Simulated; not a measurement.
## Equation of state of nickel, omega (AlB2-type)

All numbers below come from DFT, RPBE, plane waves (420 eV) with PAW, scalar-relativistic. (PAW data from PBE, frozen cores regenerated.)

The cell is scaled uniformly from the relaxed one, with fractional coordinates and shape fixed. Energies are extrapolated to zero smearing, pressures are those at the given smearing. Magnetic state: ferromagnetic.

```json
{"V (Å³/atom)": "10.078", "E − E₀ (meV/atom)": "110.2", "P (GPa)": "29.65", "sphere moment (μB)": "0.66"}
{"V (Å³/atom)": "10.536", "E − E₀ (meV/atom)": "44.2", "P (GPa)": "17.30", "sphere moment (μB)": "0.67"}
{"V (Å³/atom)": "10.994", "E − E₀ (meV/atom)": "9.7", "P (GPa)": "7.57", "sphere moment (μB)": "0.69"}
{"V (Å³/atom)": "11.452", "E − E₀ (meV/atom)": "0.0", "P (GPa)": "-0.09", "sphere moment (μB)": "0.70"}
{"V (Å³/atom)": "11.910", "E − E₀ (meV/atom)": "9.8", "P (GPa)": "-6.11", "sphere moment (μB)": "0.72"}
{"V (Å³/atom)": "12.368", "E − E₀ (meV/atom)": "34.7", "P (GPa)": "-10.84", "sphere moment (μB)": "0.74"}
{"V (Å³/atom)": "12.826", "E − E₀ (meV/atom)": "71.6", "P (GPa)": "-14.55", "sphere moment (μB)": "0.76"}
```

Fit a third-order Birch-Murnaghan equation.

V₀ = 11.43 Å³/atom, B₀ = 170 GPa, B₀′ = 5.0.

Timing: 7 timed runs behind this (RPBE equation of state; inputs of 3 atoms) took 7.4 to 13 s of wall time each (median 8.1 s), on 2 threads of Intel Xeon 6975P-C (Granite Rapids). The hosts were shared, and the program was a development build.
